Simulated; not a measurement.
System: MoOF, 3 atoms in the cell.

```
Mo O F
1.0
     3.11132   -0.02044   -0.03169
    -1.57336    2.66754    0.03255
    -0.05281    0.03216    4.95411
Mo O F
1 1 1
Direct
  0.77766 0.22415 0.92718
  0.10176 0.87615 0.18395
  0.43264 0.52027 0.68230
```

All numbers below come from an electronic-structure code, PBE+U, plane waves, PAW datasets (generated soft set 1).

Cutoff 420 eV; k-mesh 3×3×2 Γ-centred; Fermi–Dirac smearing of 0.15 eV; starting moments Mo1 3 μB; U(eff) = 3 eV on Mo d (Dudarev, default projectors).

As given, the pressure is 1.12 GPa.

```tsv
atom	Fx (eV/Å)	Fy (eV/Å)	Fz (eV/Å)	moment (μB)
Mo1	0.167	-0.604	4.401	1.74
O2	0.181	0.052	-3.865	0.04
F3	-0.348	0.552	-0.536	0.08
```
Site moments are counted near each atom and needn't add up to the net moment.

Q: The cell is scaled to 98 % of its volume at fixed fractional coordinates. What happens?

A: The pressure goes up by 2.995 GPa to 4.116 GPa, a clamped-ion bulk modulus of about 148 GPa at this volume, and the free energy changes by +4.4 meV/atom.

| atom | Fx (eV/Å) | Fy (eV/Å) | Fz (eV/Å) | moment (μB) |
| --- | --- | --- | --- | --- |
| Mo1 | 0.182 | -0.654 | 4.485 | 1.72 |
| O2 | 0.192 | 0.060 | -3.701 | 0.05 |
| F3 | -0.374 | 0.594 | -0.785 | 0.08 |
Site moments are counted near each atom and needn't add up to the net moment.

The stress includes the program's correction for the finite plane-wave basis.

The k-mesh is coarse, so these values belong to this mesh and can lie far from the converged ones. The cell is a model and need not be the structure known for this compound. With open shells the self-consistent state may not be the lowest one.
